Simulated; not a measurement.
An ordered 8-atom cell of B4SbP3 on the zincblende lattice (P-43m), relaxed with r2SCAN. Space group P-43m (No. 215), cubic; a = 4.716 Å in the conventional setting, 13.11 Å³ an atom. P has 4 B at 2.00 Å; B has 3 P at 2.00 Å and 1 Sb at 2.17 Å; Sb has 4 B at 2.17 Å.

```xyz
8
Lattice="4.7160 0.0000 0.0000 0.0000 4.7160 0.0000 0.0000 0.0000 4.7160" Properties=species:S:1:pos:R:3 pbc="T T T"
P     2.3580    0.0000    0.0000
B     1.1055    3.6105    3.6105
P     0.0000    2.3580    0.0000
B     3.6105    1.1055    3.6105
P     0.0000    0.0000    2.3580
B     3.6105    3.6105    1.1055
Sb    2.3580    2.3580    2.3580
B     1.1055    1.1055    1.1055
```

3 runs of a plane-wave code on this cell differ in the functional (and in the settings that go with it). Levels are in eV from each run's valence top; v1 is the last filled band, c1 the first empty one.

Run A, mean stress +1.3 GPa (compression positive):
```tsv
point	v2	v1	c1	c2
Γ	0.00	0.00	0.98	1.00
X	-2.19	-2.19	1.26	1.65
M	-1.44	-1.44	2.84	2.84
R	-0.92	-0.92	2.64	2.64
```

Run B, mean stress -1.4 GPa (compression positive):
```tsv
point	v2	v1	c1	c2
Γ	0.00	0.00	1.63	1.63
X	-2.40	-2.40	1.97	2.32
M	-1.59	-1.59	3.68	3.68
R	-1.02	-1.02	3.48	3.48
```

Run C, mean stress 0.0 GPa (compression positive):
```tsv
point	v2	v1	c1	c2
Γ	0.00	0.00	1.13	1.13
X	-2.33	-2.33	1.40	1.83
M	-1.55	-1.55	3.09	3.09
R	-0.99	-0.99	2.88	2.88
```

Q: Match the runs to PBE, r2SCAN, HSE06.

A: A is PBE, B is HSE06, C is r2SCAN. In order of the gap: PBE 0.93, r2SCAN 1.07, HSE06 1.57 eV. The stress vanishes for r2SCAN, which relaxed the cell.

The calculation is spin-unpolarised, and the structure need not be a phase that has been made.

No spin-orbit coupling is included; it can move band edges with weight on the heavy atoms by tenths of an eV.

The program warns that its thresholds are loose for a hybrid's stress.

The meshes of the hybrids are coarse, so their gaps aren't converged to the digits shown.

Wall time of the runs with 8 atoms in the input: PBE band structure, 2.6 s; r2SCAN single point, 2.8 s; PBE relaxation, 6.4 s; r2SCAN relaxation, 7.6 s; HSE06 single point, 33 s. They ran on 4 threads of Intel Xeon Platinum 8488C (Sapphire Rapids). Launch command: `dft run input.yaml --threads 4 --pin off --max-ram 6451MiB --backend cpu --events-out ev --progress --plain --runs-dir out`. This isn't a like-for-like benchmark. The hosts were shared, and the program was a development build.
